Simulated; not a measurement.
Structure: an ordered 8-atom cell of AlIn3As4 on the zincblende lattice (I-42m), at its r2SCAN minimum. Around Al lie 4 As at 2.47 Å; around As lie 1 Al at 2.47 Å and 3 In at 2.63–2.65 Å; around In lie 4 As at 2.63 Å; around In lie 4 As at 2.65 Å.

Space group I-42m (No. 121). a = 5.997 Å, b = 5.997 Å, c = 11.978 Å, α = 90.00°, β = 90.00°, γ = 90.00°

| atom | site | symmetry | x | y | z |
| --- | --- | --- | --- | --- | --- |
| Al | 2a | -42m | 0.0000 | 0.0000 | 0.0000 |
| As | 8i | ..m | 0.2370 | 0.2370 | 0.1197 |
| In | 4d | -4.. | 0.0000 | 0.5000 | 0.2500 |
| In | 2b | -42m | 0.5000 | 0.5000 | 0.0000 |

4 runs of a plane-wave code on this cell differ in the functional (and in the settings that go with it). Levels are in eV from each run's valence top; v1 is the last filled band, c1 the first empty one.

Run A, mean stress +2.0 GPa (compression positive):
```tsv
point	v4	v3	v2	v1	c1	c2
Γ	-2.15	-0.06	0.00	0.00	0.20	1.64
X	-0.94	-0.87	-0.77	-0.67	1.09	1.19
P	-1.06	-1.06	-0.87	-0.68	1.70	2.15
N	-1.81	-1.74	-1.08	-0.90	2.66	3.07
```

Run B, mean stress 0.0 GPa (compression positive):
```tsv
point	v4	v3	v2	v1	c1	c2
Γ	-2.22	-0.05	0.00	0.00	0.67	1.93
X	-0.97	-0.90	-0.79	-0.68	1.47	1.57
P	-1.10	-1.10	-0.89	-0.69	2.06	2.52
N	-1.85	-1.77	-1.11	-0.92	3.02	3.43
```

Run C, mean stress -0.2 GPa (compression positive):
```tsv
point	v4	v3	v2	v1	c1	c2
Γ	-2.41	-0.06	0.00	0.00	1.50	2.82
X	-1.06	-0.98	-0.86	-0.75	2.40	2.49
P	-1.19	-1.19	-0.97	-0.76	3.04	3.51
N	-2.01	-1.93	-1.21	-0.99	4.09	4.57
```

Run D, mean stress 0.0 GPa (compression positive):
```tsv
point	v4	v3	v2	v1	c1	c2
Γ	-2.35	-0.05	0.00	0.00	0.94	2.20
X	-1.03	-0.95	-0.84	-0.73	1.79	1.88
P	-1.16	-1.16	-0.94	-0.73	2.41	2.88
N	-1.95	-1.88	-1.17	-0.96	3.44	3.90
```

Question: Match the runs to PBE, r2SCAN, HSE06, PBE0.

Answer: A is PBE, B is r2SCAN, C is PBE0, D is HSE06. In order of the gap: PBE 0.20, r2SCAN 0.67, HSE06 0.94, PBE0 1.50 eV.

Note: simulated data, non-magnetic, for a generated structure that need not be the stable one.

No spin-orbit coupling is included; it can move band edges with weight on the heavy atoms by tenths of an eV.

The program warns that its thresholds are loose for a hybrid's stress.

Wall times with 8 atoms in the input: PBE band structure, 7.9 s; r2SCAN single point, 8.8 s; PBE relaxation, 13 s; r2SCAN relaxation, 30 s; PBE0 single point, 2.3 min; HSE06 single point, 2.4 min. They ran on 4 threads of AMD EPYC 9R45 (Zen 5). Launch command: `dft run input.yaml --threads 4 --pin off --max-ram 6451MiB --backend cpu --events-out ev --progress --plain --runs-dir out`. The times give a sense of scale, and aren't a controlled comparison. The hosts were shared, and the program was a development build.
